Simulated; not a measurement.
How far is PAW off for TiO?

```
Ti O
1.0
     0.00000    2.14056    2.14056
     2.14056    0.00000    2.14056
     2.14056    2.14056    0.00000
Ti O
1 1
Cartesian
  0.0000 0.0000 0.0000
  2.1406 2.1406 2.1406
```

Atom numbers follow the list: Ti1, O2.

The cell was built from the rocksalt type and relaxed in the same program, and has space group Fm-3m; it needn't be a known or the stable phase.

Levels of theory: DFT, PBE, PAW with the program's default frozen-core files, scalar-relativistic; DFT, PBE, all-electron PAW with datasets made for the crystal, scalar-relativistic; DFT, PBE, all-electron LAPW, scalar-relativistic.

For PAW: a Γ-centred 14×14×14 k mesh, Fermi–Dirac smearing of 0.05 eV, cutoff 420 eV, no spin polarisation. The crystal-made all-electron datasets (AE datasets) take a cutoff of 400 eV at this cell. LAPW targets a basis error of 0.5 meV/atom. The runs share mesh, smearing and spin set-up. Plane-wave (PAW) pressures include the program's estimate of the Pulay term.

Stress and pressure are positive in compression.

Levels count from the Fermi level.

| quantity | PAW | AE datasets | LAPW |
| --- | --- | --- | --- |
| pressure (GPa) | -0.01 | -0.02 | -0.02 |
| highest filled level at Γ (eV) | -1.018 | -1.021 | -1.021 |
| lowest empty level at Γ (eV) | 0.286 | 0.283 | 0.283 |
| highest filled level at L (eV) | -7.716 | -7.713 | -7.713 |
| lowest empty level at L (eV) | 0.838 | 0.841 | 0.841 |
| highest filled level at X (eV) | -3.488 | -3.491 | -3.491 |
| lowest empty level at X (eV) | 1.338 | 1.335 | 1.335 |

Cost: 3 timed runs behind this (inputs of 2 atoms) took 16 to 33 s of wall time each, on one thread (processor not recorded). The program was a development build.
